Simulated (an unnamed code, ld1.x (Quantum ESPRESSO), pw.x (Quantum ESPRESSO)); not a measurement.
**nitrogen: does the ultrasoft potential hold in the solid?**

* Element: N
* Generator: ld1.x (Quantum ESPRESSO) 7.5
* Type: ultrasoft
* Functional: PBE
* Relativity: scalar-relativistic
* Frozen core: [He]
* Valence charge: 5
* Reference configuration: 2s1.5 2p3.5
* Partial waves: 2s (bound): rcut 0.80, rcutus 1.00 bohr; 2s channel at 0.9 Ry: rcut 0.80, rcutus 1.00 bohr; 2p (bound): rcut 2.05, rcutus 2.70 bohr; 2p channel at 1.05 Ry: rcut 2.05, rcutus 2.70 bohr; 3d channel at -0.1 Ry: rcut 1.65, rcutus 2.15 bohr
* Local potential: all-electron potential smoothed inside 1.00 bohr (lloc = -1)
* Core correction: a·sin(br)/r model core inside 0.50 bohr
* Augmentation charge: PSQ, radius 0.85 bohr

Crystal test: fcc N in pw.x 7.5, no spin, 18³ k-points, Fermi–Dirac smearing 0.01 Ry, cutoffs 45/800 Ry. The lattice is a test structure that the element need not adopt, and mesh and smearing are coarse. Spin polarisation is left out.

pw.x input:

```
&control
  calculation='scf', prefix='x', pseudo_dir='./', outdir='./tmp', tstress=.true., disk_io='none'
/
&system
  ibrav=0, nat=1, ntyp=1, ecutwfc=45, ecutrho=800, nbnd=9,
  occupations='smearing', smearing='fd', degauss=0.01
/
&electrons
  conv_thr=1e-09, mixing_beta=0.4, electron_maxstep=70
/
ATOMIC_SPECIES
N 1.0 N.UPF
CELL_PARAMETERS angstrom
  0.00000000 1.56062762 1.56062762
  1.56062762 0.00000000 1.56062762
  1.56062762 1.56062762 0.00000000
ATOMIC_POSITIONS crystal
N 0.0000 0.0000 0.0000
K_POINTS automatic
18 18 18 0 0 0
```

```bash
pw.x < N.scf.in > N.scf.out
```

Problem. How does the run end?

Solution. Failed (cdiaghg: S matrix not positive definite). The atomic test gives a lowest overlap eigenvalue of -6.53 in the d channel. The largest radius (2.70 bohr) exceeds half the bond length (2.09 bohr), so the spheres overlap, which is one possible source of error among others. The ghost test of this file was not conclusive. Its overlap operator is not positive definite. Atomic configuration tests: 1 of 7 tests not solved or not reliable. The log shows:

```
Message from routine setup:
     using ibrav=0 with symmetry is DISCOURAGED, use correct ibrav instead
     lattice parameter (alat)  =       4.1707  a.u.
     unit-cell volume          =      51.3008 (a.u.)^3
     number of electrons       =         5.00
     number of Kohn-Sham states=            9
     kinetic-energy cutoff     =      45.0000  Ry
     charge density cutoff     =     800.0000  Ry
     scf convergence threshold =      1.0E-09
     Exchange-correlation= PBE
     number of k points=   195  Fermi-Dirac smearing, width (Ry)=  0.0100
     iteration #  1     ecut=    45.00 Ry     beta= 0.40
     Error in routine cdiaghg (35):
     S matrix not positive definite
```
